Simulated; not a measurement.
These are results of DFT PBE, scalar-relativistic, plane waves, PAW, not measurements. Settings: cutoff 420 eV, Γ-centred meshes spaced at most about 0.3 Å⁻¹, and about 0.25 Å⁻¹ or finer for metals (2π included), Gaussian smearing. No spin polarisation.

All energies are static (0 K, no zero-point motion).

Problem. Which of these relaxed structures of Cd₂Te is the lowest in energy?
A.

```
Cd Te
1.0
     6.13859    0.00000    0.00000
     0.00000    7.23011    0.00000
     0.00000    0.00000    4.46723
Cd Te
4 2
Cartesian
  1.9237 6.4572 2.2336
  4.2149 0.7729 2.2336
  1.1456 2.8422 0.0000
  4.9930 4.3880 0.0000
  3.0693 3.6151 2.2336
  0.0000 0.0000 0.0000
```

B.

```
Cd Te
1.0
     2.57429    1.48626    7.64957
    -2.57429    1.48626    7.64957
     0.00000   -2.97253    7.64957
Cd Te
4 2
Direct
  0.85432 0.50000 0.14568
  0.50000 0.14568 0.85432
  0.14568 0.85432 0.50000
  0.00000 0.00000 0.00000
  0.39186 0.39186 0.39186
  0.60814 0.60814 0.60814
```

Solution. A. The other, B, lies 16 meV/atom higher. Forms: A Pnnm; B R32. Counting Te atoms around Cd (those within 1.25 times the shortest such distance or 1.15 times the sum of covalent radii; a slash parts the counts of unlike sites): A has Cd 3; B has Cd 2/6. Both come from invented guesses.

The k mesh leaves some 4 meV/atom of noise in the energy of each metallic cell. Spin–orbit coupling, which can matter for Te, is left out. Cells relaxed within their symmetry can be saddle points. Some candidate types were left out of the draw beforehand, so a known form may be missing.
